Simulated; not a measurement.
**IrO₂ under strain — ¹⁹¹Ir nuclear quadrupole resonance**

Cell: a structure deposited in the COD, relaxed with PBE at fixed cell and then changed (z stretched by 2 %, ions relaxed).

```
CELL_PARAMETERS angstrom
4.49900 0.00000 0.00000
0.00000 4.49900 0.00000
0.00000 0.00000 3.20892
ATOMIC_POSITIONS crystal
Ir 0.00000 0.00000 0.00000
Ir 0.50000 0.50000 0.50000
O 0.30951 0.30951 0.00000
O 0.19049 0.80951 0.50000
O 0.69049 0.69049 0.00000
O 0.80951 0.19049 0.50000
```

Sites (sets of like atoms) are named by element and the number of their first atom in this list.

Method: Kohn–Sham DFT, PBE, plane waves and PAW, scalar-relativistic, collinear spin, 420 eV cutoff, Γ-centred 10×10×15 k-points, Fermi–Dirac smearing 0.05 eV. Start moments as typed (μB): 1 on each Ir, none on the rest.

¹⁹¹Ir: I = 3/2, Q = 816.0 mb (year-2017 value). Static lattice, zero field.

Q: Predict the zero-field ¹⁹¹Ir lines of each site.

A: For I = 3/2 there is one line, ν = (|C_Q|/2)(1 + η²/3)^½.

| site | atoms | V_zz (10²¹ V/m²) | C_Q (MHz) | η | line frequencies (MHz) |
| --- | --- | --- | --- | --- | --- |
| Ir | 1, 2 | -10.42 | -206 | 0.94 | 117.1 |

Q: And for ¹⁹³Ir (I = 3/2, Q = 751.0 mb) on Ir?

A: C_Q scales with Q to -189 MHz, with lines at 107.8 MHz.

With no gap above 0.1 eV, as in a metal, the gradients can converge slowly in k. Spin–orbit coupling is left out, which by the program's warning shifts gradients at and beside heavy atoms such as Ir by some per cent, and by up to a factor of two. Semilocal functionals can leave a metal where correlation in the d or f shell opens a gap in the real compound, and that would change the values at and beside Ir. The start moments die out, and the run ends without spin.

Time and hardware: the run behind this (6 atoms in its input) took 50 s (wall time) on one thread of Intel Xeon 6975P-C (Granite Rapids), with a peak memory of 0.98 GiB. Launch command: `dft run input.yaml --threads 1 --pin off --max-ram 3072MiB --backend cpu --events-out ev --progress --plain --runs-dir out`. The host was shared, and the program was a development build.
